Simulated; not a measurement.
ZrAs:

```
Zr As
1.0
     2.94855    0.00000    0.00000
    -1.47428    2.55352    0.00000
     0.00000    0.00000    5.81008
Zr As
1 1
Direct
  0.00000 0.00000 0.38863
  0.00000 0.00000 0.98608
```

The cell was built by a generator and needn't be a form met in nature.

```yaml
Program: an electronic-structure code
Task: relaxation of cell and atoms
Functional: RPBE
Dispersion: D4
Potentials_or_basis: built-in PAW
Cutoff: "420 eV (not typed: the program's choice for these potentials)"
k_mesh: 10 × 10 × 5
Occupations: fermi-dirac, width 0.05 eV
Spin: no spin polarisation
```

At the start: volume 21.87 Å³/atom.

Problem. Where does the relaxation end?

Solution. It ends after 9 steps and the volume is 21.92 Å³/atom (+0.2 %); space group P6/mmm (No. 191, to 0.05 Å).

The path:
| step | energy change (eV) | largest force (eV/Å) | volume (Å³) |
| --- | --- | --- | --- |
| 1 | 0.0000 | 5.0280 | 43.75 |
| 2 | -1.0234 | 1.0186 | 44.63 |
| 3 | -1.2236 | 0.0702 | 43.00 |
| 4 | -1.2321 | 0.1376 | 44.21 |
| 5 | -1.2335 | 0.0163 | 44.01 |
| 6 | -1.2339 | 0.0002 | 43.84 |
| 7 | -1.2342 | 0.0000 | 43.84 |
| 8 | -1.2342 | 0.0001 | 43.83 |
| 9 | -1.2342 | 0.0001 | 43.83 |

Final structure:
```xyz
2
Lattice="3.0698 0.0000 0.0000 -1.5349 2.6586 0.0000 0.0000 0.0000 5.3706" Properties=species:S:1:pos:R:3 pbc="T T T"
Zr    0.0000    0.0000    2.3489
As    0.0000    0.0000    5.0341
```

Caveat: the plane-wave basis is chosen anew once the cell has moved, so the energies of steps on either side of that aren't comparable; the PAW data sets come from PBE, with cores solved anew for the run's functional, which leaves a small shift of forces and pressure.

Cost: the RPBE+D4 cell relaxation behind this (2 atoms in its input) took 18 s (wall time) on 2 threads of Arm Neoverse V2, with a peak memory of 0.37 GiB. The command was `dft run input.yaml --threads 2 --pin off --max-ram 5632MiB --backend cpu --events-out ev --progress --plain --runs-dir out`. The host was shared, so the time is rough. The program was a development build.
